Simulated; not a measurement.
Computed with DFT PBE, scalar-relativistic, plane waves, PAW. Settings: cutoff 420 eV, Γ-centred meshes spaced at most about 0.3 Å⁻¹ (2π included), Gaussian smearing. No spin polarisation.

These are static total energies at zero pressure.

Problem. Which of these relaxed structures of MgCd5S6 is the lowest in energy?
A.

Space group P-3m1 (No. 164). a = 3.856 Å, b = 3.856 Å, c = 18.907 Å, α = 90.00°, β = 90.00°, γ = 120.00°
| atom | site | symmetry | x | y | z |
| --- | --- | --- | --- | --- | --- |
| Mg | 1b | -3m. | 0.0000 | 0.0000 | 0.5000 |
| Cd | 1a | -3m. | 0.0000 | 0.0000 | 0.0000 |
| Cd | 2d | 3m. | 0.3333 | 0.6667 | 0.8311 |
| Cd | 2d | 3m. | 0.6667 | 0.3333 | 0.6623 |
| S | 2d | 3m. | 0.6667 | 0.3333 | 0.9155 |
| S | 2c | 3m. | 0.0000 | 0.0000 | 0.7466 |
| S | 2d | 3m. | 0.3333 | 0.6667 | 0.5770 |

B.

Space group P-4m2 (No. 115). a = 4.168 Å, b = 4.168 Å, c = 17.620 Å, α = 90.00°, β = 90.00°, γ = 90.00°
```json
{"atom": "Mg", "site": "1b", "symmetry": "-4m2", "x": "0.5000", "y": "0.5000", "z": "0.0000"}
{"atom": "Cd", "site": "2e", "symmetry": "2mm.", "x": "0.0000", "y": "0.0000", "z": "0.8389"}
{"atom": "Cd", "site": "2f", "symmetry": "2mm.", "x": "0.5000", "y": "0.5000", "z": "0.3306"}
{"atom": "Cd", "site": "1d", "symmetry": "-4m2", "x": "0.0000", "y": "0.0000", "z": "0.5000"}
{"atom": "S", "site": "2g", "symmetry": "2mm.", "x": "0.5000", "y": "0.0000", "z": "0.0761"}
{"atom": "S", "site": "2g", "symmetry": "2mm.", "x": "0.0000", "y": "0.5000", "z": "0.2459"}
{"atom": "S", "site": "2g", "symmetry": "2mm.", "x": "0.5000", "y": "0.0000", "z": "0.4153"}
```

Solution. B. The other, A, lies 117 meV/atom higher. Counting S atoms around Cd and Mg (those within 1.25 times the shortest such distance or 1.15 times the sum of covalent radii, 1.27 where that leaves under three): B has Mg 4, Cd 4; A has Mg 6, Cd 6. Both come from invented guesses.

Cells relaxed within their symmetry can be saddle points. Some candidate types were left out of the draw beforehand, so a known form may be missing.
